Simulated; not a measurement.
**Structure optimisation: lead, simple cubic**

Computed with DFT, r2SCAN, plane waves (500 eV) with PAW, scalar-relativistic. The PAW files were generated under PBE, with cores re-solved for the functional.

k-point mesh 10×10×10, Fermi-Dirac smearing 0.1 eV, no spin polarisation. Cell and atoms relax.

Starting structure:

```cif
data_structure
_symmetry_space_group_name_H-M 'P 1'
_symmetry_Int_Tables_number 1
_cell_length_a 3.1997
_cell_length_b 3.1997
_cell_length_c 3.1997
_cell_angle_alpha 90.000
_cell_angle_beta 90.000
_cell_angle_gamma 90.000
_cell_volume 32.76
loop_
_atom_site_label
_atom_site_type_symbol
_atom_site_fract_x
_atom_site_fract_y
_atom_site_fract_z
_atom_site_occupancy
Pb1 Pb 0.00000 0.00000 0.00000 1
```

Q: What cell does the relaxation end in?

A: Pm-3m with a = 3.211 Å; 33.10 Å³ per atom against 32.76 at the start (1.1 %).

Q: How much energy does the relaxation gain?

A: 0.4 meV per atom.

Path of the relaxation (the plane waves are chosen anew near the end, which can shift the energy a little):

```
step  E − E(final) (meV/atom)  V (Å³/atom)  P (GPa)  max force (eV/Å)
   0                     0.37       32.758     0.39             0.000
   1                     0.01       33.104    -0.05             0.000
   2                     0.00       33.104    -0.05             0.000
```

The r2SCAN relaxation behind this took 9.6 s (wall time) on one thread of Intel Xeon Platinum 8259CL (Skylake/Cascade Lake). Launch command: `dft run input.yaml --threads 1 --pin off --max-ram 3584MiB --backend cpu --events-out ev --progress --plain --runs-dir out`. The host was shared, so the time is rough. The program was a development build.
